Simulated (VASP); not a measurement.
# Si11Ge5 (R3m) in VASP: notebook

The runs below take Si11Ge5 through relaxation of cell and atoms, with PBE.

All numbers are computed with VASP 6.6.1; they aren't measurements. Logs are shortened: lines on timing, memory, paths and dates and some standing lists are left out, and cuts for length are marked.

### Step 1. The crystal as given

Symmetry: R3m, No. 160, trigonal system. Conventional cell: a = 7.801 Å, b = 7.801 Å, c = 19.109 Å, α = 90.00°, β = 90.00°, γ = 120.00°. Around Si (site symmetry m) lie 2 Ge at 2.39 Å and 2 Si at 2.39 Å. Si (site symmetry m) is surrounded by 1 Ge at 2.39 Å and 3 Si at 2.39 Å. Si (site symmetry m) has 3 Si at 2.39 Å and 1 Ge at 2.39 Å as nearest neighbours. Si (site symmetry 3m) has 3 Si at 2.39 Å and 1 Ge at 2.39 Å as nearest neighbours. Si (site symmetry 3m) has 3 Si at 2.39 Å and 1 Ge at 2.39 Å as nearest neighbours. Ge (site symmetry 3m) has 3 Ge at 2.39 Å and 1 Si at 2.39 Å as nearest neighbours. Ge (site symmetry 3m) is surrounded by 4 Si at 2.39 Å. Ge (site symmetry m) is surrounded by 3 Si at 2.39 Å and 1 Ge at 2.39 Å.

The cell was built by a generator and needn't be a form met in nature.

### Step 2. Relaxation of cell and atoms, PBE

INCAR

```
ALGO = Normal ; EDIFF = 1E-6
EDIFFG = -0.01 ; ENCUT = 600
GGA = PE ; IBRION = 2
ISIF = 3 ; ISMEAR = 0
KPAR = 4 ; LASPH = True
LCHARG = False ; LREAL = False
LWAVE = False ; NELM = 80
NSW = 90 ; PREC = Accurate
SIGMA = 0.03
```

KPOINTS

```
k-points
0
Gamma
  6 6 5
```

POSCAR

```
Si11Ge5
1.0
    0.0000000000      5.5163279100      5.5163279100
    5.5163279100      0.0000000000      5.5163279100
    5.5163279100      5.5163279100      0.0000000000
Si Ge
11 5
Direct
    0.3750000000      0.3750000000      0.3750000000
    0.3750000000      0.8750000000      0.3750000000
    0.3750000000      0.8750000000      0.8750000000
    0.8750000000      0.3750000000      0.3750000000
    0.8750000000      0.3750000000      0.8750000000
    0.8750000000      0.8750000000      0.8750000000
    0.2500000000      0.7500000000      0.2500000000
    0.2500000000      0.7500000000      0.7500000000
    0.7500000000      0.2500000000      0.2500000000
    0.7500000000      0.7500000000      0.2500000000
    0.7500000000      0.7500000000      0.7500000000
    0.3750000000      0.3750000000      0.8750000000
    0.8750000000      0.8750000000      0.3750000000
    0.2500000000      0.2500000000      0.2500000000
    0.2500000000      0.2500000000      0.7500000000
    0.7500000000      0.2500000000      0.7500000000
```

Potentials or basis: VASP PAW PBE potentials, release 64 (Si, Ge_d).

Started as:

```console
$ cat potpaw_PBE.64/Si/POTCAR potpaw_PBE.64/Ge_d/POTCAR > POTCAR
$ mpirun -np 4 vasp_std > vasp.out
```

OUTCAR:

```text
EDIFF = 1E-6
   EDIFFG = -0.01
   ENCUT = 600
   GGA = PE
   IBRION = 2
   ISIF = 3
   ISMEAR = 0
   LASPH = True
   LREAL = False
   NELM = 80
   NSW = 90
   PREC = Accurate

 ion  position               nearest neighbor table
   1  0.375  0.375  0.375-   7 2.39   9 2.39  14 2.39  15 2.39
   2  0.375  0.875  0.375-   7 2.39   8 2.39  10 2.39  14 2.39
   3  0.375  0.875  0.875-   7 2.39   8 2.39  11 2.39  15 2.39
   4  0.875  0.375  0.375-   9 2.39  10 2.39  14 2.39  16 2.39
   5  0.875  0.375  0.875-   9 2.39  11 2.39  15 2.39  16 2.39
   6  0.875  0.875  0.875-   8 2.39  10 2.39  11 2.39  16 2.39
[... 8 lines left out ...]
  15  0.250  0.250  0.750-   1 2.39   3 2.39   5 2.39  12 2.39
  16  0.750  0.250  0.750-   4 2.39   5 2.39   6 2.39  12 2.39

  LATTYP: Found a face centered cubic cell.
 ALAT       =    11.0326558200

  Lattice vectors:

 A1 = (   0.0000000000,   5.5163279100,   5.5163279100)
 A2 = (   5.5163279100,   0.0000000000,   5.5163279100)
 A3 = (   5.5163279100,   5.5163279100,   0.0000000000)

Analysis of symmetry for initial positions (statically):
=====================================================================
 Subroutine PRICEL returns:
 Original cell was already a primitive cell.

 Routine SETGRP: Setting up the symmetry group for a
 face centered cubic supercell.

 Subroutine GETGRP returns: Found  6 space group operations
 (whereof  2 operations were pure point group operations)
 out of a pool of 48 trial point group operations.

The static configuration has the point symmetry C_1h.
 The point group associated with its full space group is C_3v.

Analysis of symmetry for dynamics (positions and initial velocities):
=====================================================================
 Subroutine PRICEL returns:
 Original cell was already a primitive cell.

 Routine SETGRP: Setting up the symmetry group for a
 face centered cubic supercell.

 Subroutine GETGRP returns: Found  6 space group operations
 (whereof  2 operations were pure point group operations)
 out of a pool of 48 trial point group operations.

The dynamic configuration has the point symmetry C_1h.
 The point group associated with its full space group is C_3v.

 Subroutine INISYM returns: Found  6 space group operations
 (whereof  2 operations are pure point group operations),
 and found     1 'primitive' translations

----------------------------------------------------------------------------------------

                                     Primitive cell
[... 166 lines left out ...]
   GGA     = PE    functional components
   LHFCALC =     F    Hartree Fock is set to
   AEXX    =    0.0000 exact exchange contribution
   IVDW    =     0    specifies the selected vdW correction
   LEPSILON=     F    determine dielectric tensor
   LRPA    =     F    only Hartree local field effects (RPA)
 conjugate gradient relaxation of ions
 non-spin polarized calculation
 Gauss-broadening in eV      SIGMA  =   0.03
  energy-cutoff  :      600.00
  volume of cell :      335.72
 maximum number of plane-waves:     11246
 NGX is ok and might be reduce to    64
   NGX = 31   NGY = 31   NGZ = 31

--------------------------------------- Ionic step        1  -------------------------------------------

 number of electron     113.9999986 magnetization

 Free energy of the ion-electron system (eV)
  ---------------------------------------------------
  ext. energy  EPLUGINS =         0.00000000
  ---------------------------------------------------
  free energy    TOTEN  =       -81.87914823 eV

  energy without entropy =      -81.87914823  energy(sigma->0) =      -81.87914823

------------------------ aborting loop because EDIFF is reached ----------------------------------------

  FORCE on cell =-STRESS in cart. coord.  units (eV):
  Direction    XX          YY          ZZ          XY          YZ          ZX
  --------------------------------------------------------------------------------------
  -------------------------------------------------------------------------------------
  Total        3.1140890      3.1140890      3.1140890      0.0473878      0.0473878     -0.0473878
  in kB       14.8614568     14.8614568     14.8614568      0.2261503      0.2261503     -0.2261503
  external PRESSURE =      14.8614568 kB  Pullay stress =       0.0000000 kB
[... 131 lines left out ...]
  FREE ENERGIE OF THE ION-ELECTRON SYSTEM (eV)
  ---------------------------------------------------
  free  energy   TOTEN  =       -82.0017433411 eV

  energy  without entropy=      -82.0017433411  energy(sigma->0) =      -82.00174334

[... ionic steps 4 to 10 ...]

--------------------------------------- Ionic step       11  -------------------------------------------

 number of electron     114.0000000 magnetization

------------------------ aborting loop because EDIFF is reached ----------------------------------------
[... 95 lines left out ...]
--------------------------------------- Ionic step       13  -------------------------------------------

 number of electron     114.0000001 magnetization

 Free energy of the ion-electron system (eV)
  ---------------------------------------------------
  ext. energy  EPLUGINS =         0.00000000
  ---------------------------------------------------
  free energy    TOTEN  =       -82.01765758 eV

  energy without entropy =      -82.01765758  energy(sigma->0) =      -82.01765758

 E-fermi :   5.4933     XC(G=0):  -9.4864

 val. band max:        5.3182009854   @ k =   0.0000   0.0000   0.0000
 cond. band min:       5.6783634164   @ k =   0.0000   0.0000   0.0000
 fundamental gap:      0.3601624310
 Fermi energy:         5.4932798358

 k-point     1 :       0.0000    0.0000    0.0000
  band No.  band energies     occupation
      1     -19.0671      2.00000
      2     -19.0671      2.00000
      3     -19.0050      2.00000
      4     -18.9981      2.00000
      5     -18.9981      2.00000
      6     -18.9979      2.00000
[... 1693 lines left out ...]
     67       8.3870      0.00000
     68       8.8417      0.00000

 [... further k-points ...]

------------------------ aborting loop because EDIFF is reached ----------------------------------------

  FORCE on cell =-STRESS in cart. coord.  units (eV):
  Direction    XX          YY          ZZ          XY          YZ          ZX
  --------------------------------------------------------------------------------------
  -------------------------------------------------------------------------------------
  Total       -0.0502169     -0.0502169     -0.0502169      0.0039379      0.0039379     -0.0039379
  in kB       -0.2354652     -0.2354652     -0.2354652      0.0184645      0.0184645     -0.0184645
  external PRESSURE =      -0.2354652 kB  Pullay stress =       0.0000000 kB
[... 31 lines left out ...]
  FREE ENERGIE OF THE ION-ELECTRON SYSTEM (eV)
  ---------------------------------------------------
  free  energy   TOTEN  =       -82.0176575830 eV

  energy  without entropy=      -82.0176575830  energy(sigma->0) =      -82.01765758

 reached required accuracy - stopping structural energy minimisation
```

OSZICAR:

```text
N       E                     dE             d eps       ncg     rms          rms(c)
DAV:   1     0.134127189529E+04    0.13413E+04   -0.52202E+04 16756   0.327E+03
DAV:   2     0.196929299740E+03   -0.11443E+04   -0.10997E+04 12512   0.103E+03
DAV:   3    -0.602675224190E+02   -0.25720E+03   -0.24631E+03 14240   0.239E+02
[... 94 lines left out ...]
       N       E                     dE             d eps       ncg     rms          rms(c)
DAV:   1    -0.820176580618E+02   -0.15658E-04   -0.12999E-03 14508   0.159E-01    0.137E-02
DAV:   2    -0.820176597215E+02   -0.16597E-05   -0.50037E-05 15848   0.536E-02    0.795E-03
DAV:   3    -0.820176579058E+02    0.18158E-05   -0.33729E-06 11560   0.286E-02    0.303E-03
DAV:   4    -0.820176575830E+02    0.32274E-06   -0.17356E-06  7260   0.138E-02
  13 F= -.82017658E+02 E0= -.82017658E+02  d E =-.156362E-04
```

It took 58 min on 4 MPI ranks of Intel Xeon 6975P-C (Granite Rapids), shared host; peak memory 1.9 GiB.

Results:

* Free energy: -82.0177 eV
* Relaxed volume: 21.36 Å³/atom
* Relaxed cell: a = 7.847 Å, b = 7.848 Å, c = 7.847 Å, α = 60.01°, β = 60.00°, γ = 60.01°
* Space group after relaxing (to 0.05 Å): R3m (No. 160)
* Energy gained by relaxing: 8.7 meV/atom
* Ionic steps: 13
* Pressure after relaxing: 0.0 GPa
* Largest force after relaxing: 0.003 eV/Å
* Band gap on the k mesh: 0.36 eV, direct

Forces in eV/Å, atoms in the order of the input:
```
Si   0.001 -0.001  0.003
Si  -0.001  0.001 -0.001
Si  -0.001  0.001 -0.001
Si   0.001 -0.003  0.001
Si   0.003 -0.001  0.001
Si  -0.001  0.001 -0.001
Si  -0.002  0.002  0.001
Si   0.001 -0.001  0.001
Si   0.002 -0.002  0.002
Si  -0.002 -0.001 -0.002
Si   0.001  0.002 -0.002
Ge   0.001 -0.001  0.001
Ge   0.000  0.000  0.000
Ge   0.000  0.001 -0.001
Ge  -0.001  0.000 -0.001
Ge  -0.001  0.001  0.000
```

The path:
```tsv
step	energy change (eV)	largest force (eV/Å)	pressure (GPa)	volume (Å³)
1	0.0000	0.5273	1.49	335.72
2	-0.1224	0.1402	-0.83	345.27
3	-0.1226	0.1562	-0.75	344.85
4	-0.1382	0.0385	0.10	341.22
5	-0.1384	0.0228	0.03	341.58
6	-0.1384	0.0199	-0.05	341.65
7	-0.1385	0.0133	0.05	341.50
8	-0.1385	0.0150	-0.01	341.54
9	-0.1385	0.0137	0.05	341.52
10	-0.1385	0.0109	0.00	341.68
11	-0.1385	0.0100	0.01	341.66
12	-0.1385	0.0107	0.00	341.68
13	-0.1385	0.0035	-0.02	341.69
```

Final structure:
```cif
data_structure
_symmetry_space_group_name_H-M 'P 1'
_symmetry_Int_Tables_number 1
_cell_length_a 7.8465
_cell_length_b 7.8479
_cell_length_c 7.8465
_cell_angle_alpha 60.006
_cell_angle_beta 60.000
_cell_angle_gamma 60.006
_cell_volume 341.69
loop_
_atom_site_label
_atom_site_type_symbol
_atom_site_fract_x
_atom_site_fract_y
_atom_site_fract_z
_atom_site_occupancy
Si1 Si 0.37803 0.37828 0.37185 1
Si2 Si 0.37666 0.87027 0.37641 1
Si3 Si 0.37666 0.87027 0.87666 1
Si4 Si 0.87184 0.37828 0.37185 1
Si5 Si 0.87184 0.37828 0.87803 1
Si6 Si 0.87641 0.87027 0.87666 1
Si7 Si 0.25449 0.74847 0.24852 1
Si8 Si 0.24850 0.75450 0.74850 1
Si9 Si 0.74849 0.25452 0.24849 1
Si10 Si 0.74852 0.74847 0.24852 1
Si11 Si 0.74852 0.74847 0.75449 1
Ge1 Ge 0.37337 0.37990 0.87337 1
Ge2 Ge 0.87506 0.87483 0.37506 1
Ge3 Ge 0.24840 0.24841 0.25480 1
Ge4 Ge 0.24840 0.24841 0.74840 1
Ge5 Ge 0.75480 0.24841 0.74840 1
```

Levels at points of the mesh, in eV from the valence-band top:
```tsv
k point	band 54	band 55	band 56	band 57	band 58	band 59	band 60	band 61
(0.00, 0.00, 0.00)	-1.10	-0.04	0.00	0.00	0.36	0.59	0.59	0.68
(0.50, 0.00, 0.00)	-0.85	-0.85	-0.76	-0.71	1.16	1.43	1.46	1.49
(0.00, 0.50, 0.00)	-0.93	-0.93	-0.64	-0.64	1.20	1.42	1.42	1.48
(0.50, 0.50, 0.00)	-1.52	-1.38	-1.32	-1.21	0.97	1.17	2.12	2.22
```

Caveat: an odd mesh through Γ misses points on the zone boundary, where band edges often lie.

[end of part 1 of 2]
